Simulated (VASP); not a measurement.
Sc (an interface model): single point with PBE

Sc (an interface model):

```
Sc
1.0
     3.31851    0.00000    0.00000
    -1.65926    2.87392    0.00000
     0.00000    0.00000   31.27253
Sc
12
Cartesian
  3.3185 0.0000 0.0197
  0.0000 1.9159 2.6289
  0.0000 0.0000 5.1892
  0.0000 1.9159 7.7985
  1.6593 0.9580 10.4438
  0.0000 0.0000 13.0531
  1.6593 0.9580 15.6134
  1.6593 2.8739 18.2226
  0.0000 1.9159 20.8680
  1.6593 0.9580 23.4773
  0.0000 1.9159 26.0376
  1.6593 0.9580 28.6468
```

The cell was built by a generator and needn't be a form met in nature.

```json
{"Program": "VASP 6.6.1", "Task": "single point", "Functional": "PBE", "Potentials or basis": "VASP PAW PBE potentials, release 64 (Sc_sv)", "Cutoff": "520 eV", "k mesh": "5 × 5 × 1", "Occupations": "methfessel-paxton, width 0.1 eV", "Spin": "no spin polarisation"}
```

```
Pressure               : -0.3 GPa
Largest force          : 0.018 eV/Å
Band gap on the k mesh : none (metal or under the smearing width)
```

Forces on the atoms (eV/Å):
```
Sc   0.000  0.000 -0.018
Sc   0.000  0.000  0.011
Sc   0.000  0.000 -0.011
Sc   0.000  0.000  0.018
Sc   0.000  0.000 -0.018
Sc   0.000  0.000  0.011
Sc   0.000  0.000 -0.011
Sc   0.000  0.000  0.018
Sc   0.000  0.000 -0.018
Sc   0.000  0.000  0.011
Sc   0.000  0.000 -0.011
Sc   0.000  0.000  0.018
```

Stress tensor (GPa, compression positive):
```
-0.53  0.00  0.00
 0.00 -0.53  0.00
 0.00  0.00  0.10
```

Levels at points of the mesh, in eV from the Fermi level:
```tsv
k point	band 63	band 64	band 65	band 66	band 67	band 68
(0.00, 0.00, 0.00)	0.51	0.63	0.63	0.91	0.94	1.32
```

It took 56 s on 4 MPI ranks on Intel(R) Xeon(R) 6975P-C (Granite Rapids) (shared host), peak memory 0.44 GiB a rank.

Caveat: the k mesh is coarse (spacing up to 0.44 Å⁻¹), so the values aren't converged.
